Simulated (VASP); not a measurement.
Crystal: DyTe.

```xyz
2
Lattice="0.0000 3.0460 3.0460 3.0460 0.0000 3.0460 3.0460 3.0460 0.0000" Properties=species:S:1:pos:R:3 pbc="T T T"
Dy    3.0460    3.0460    3.0460
Te    0.0000    0.0000    0.0000
```

The cell comes from a database or a generator and needn't be the stable form of this composition.

Base run:

```yaml
Program: VASP 6.6.1
Functional: PBE
Potentials_or_basis: VASP PAW PBE potentials, release 64 (Dy, Te)
Cutoff: 520 eV
k_mesh: 5 × 5 × 5
Occupations: gaussian, width 0.05 eV
Spin: collinear spin, zero start
Starting_moments: "[0.0, 0.0] μB"
Hubbard_terms: Dy f U = 2 eV
```

Its results: band gap on the k mesh none (metal or under the smearing width); pressure 5.8 GPa; net moment 0.00 μB per cell.

The run is repeated on the same cell with these changes: hubbard terms from Dy f U = 2 eV to Dy f U = 5 eV; further incar settings from ALGO = Normal; EDIFF = 1e-07 to ALGO = Normal; EDIFF = 1e-06; NBANDS = 24. What comes out?

Band gap on the k mesh none (metal or under the smearing width); pressure 9.4 GPa; net moment -4.10 μB per cell; site moments Dy -4.07; Te +0.02 μB.

Caveats: the magnetic or orbital state may not be the lowest; spin-orbit coupling is left out, which moves the levels of the heavy elements.

Timing: of two timed runs behind this (PBE+U single point; inputs of 2 atoms), the shorter took 46 s of wall time and the longer 1.7 min, on one MPI rank of Intel Xeon Platinum 8488C (Sapphire Rapids). Launch command: `mpirun -np 1 vasp_std > vasp.out`. The hosts were shared, so the times are rough.
